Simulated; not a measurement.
A crystal relaxed with r2SCAN in a PAW code has space group Amm2 (No. 38) and a = 3.531 Å, b = 7.147 Å, c = 10.167 Å.

| atom | site | x | y | z |
| --- | --- | --- | --- | --- |
| B | 2a | 0.0000 | 0.5000 | 0.4971 |
| B | 4e | 0.5000 | 0.7454 | 0.2508 |
| Xx | 2a | 0.0000 | 0.5000 | 0.9991 |
| As | 2b | 0.5000 | 0.5000 | 0.6237 |
| As | 4d | 0.0000 | 0.2330 | 0.8670 |
| As | 2b | 0.5000 | 0.5000 | 0.1446 |

With r2SCAN the valence top lies at Γ and the conduction bottom at T, 0.75 eV higher; the smallest vertical gap, at Γ, is 0.94 eV. With HSE06 the valence top lies at Γ and the conduction bottom at T, 1.17 eV higher; the smallest vertical gap, at Γ, is 1.35 eV. PBE gives an indirect gap of 0.48 eV, from Γ to T; the least direct gap is 0.66 eV at Γ. Meshes: r2SCAN 8×4×4, HSE06 4×4×4, PBE 8×4×4. r2SCAN's ε∞ is 9.8, 9.9 and 10.0 along x, y and z.

Question: Which element is Xx?
A. Al
B. Ga
C. In
D. Tl

Answer: A. Xx is Al: an ordered 8-atom cell of AlB3As4 on the zincblende lattice (Amm2). Around B lie 4 As at 2.13–2.18 Å; around B lie 4 As at 2.06–2.23 Å; around Al lie 4 As at 2.30–2.33 Å; around As lie 4 B at 2.18–2.23 Å; around As lie 3 B at 2.13 Å and 1 Al at 2.33 Å; around As lie 2 B at 2.06 Å and 2 Al at 2.30 Å.

Values at 0 K without nuclear motion; spin polarisation is off, and the phase may be a hypothetical one.

The runs are scalar-relativistic, without spin-orbit coupling.

The meshes of the hybrids are coarse, so their gaps aren't converged to the digits shown.

Run times: 7 timed runs behind this (inputs of 8 atoms) took 7.5 s to 3.2 min of wall time each (median 21 s), on 4 threads of Intel Xeon Platinum 8375C (Ice Lake). Among them: PBE band structure, 7.5 s; r2SCAN single point, 8.9 s; PBE relaxation, 20 s; r2SCAN relaxation, 21 s; HSE06 single point, 1.8 min. Each time covers all that its run computed. The hosts were shared with other jobs. The program was a development build.
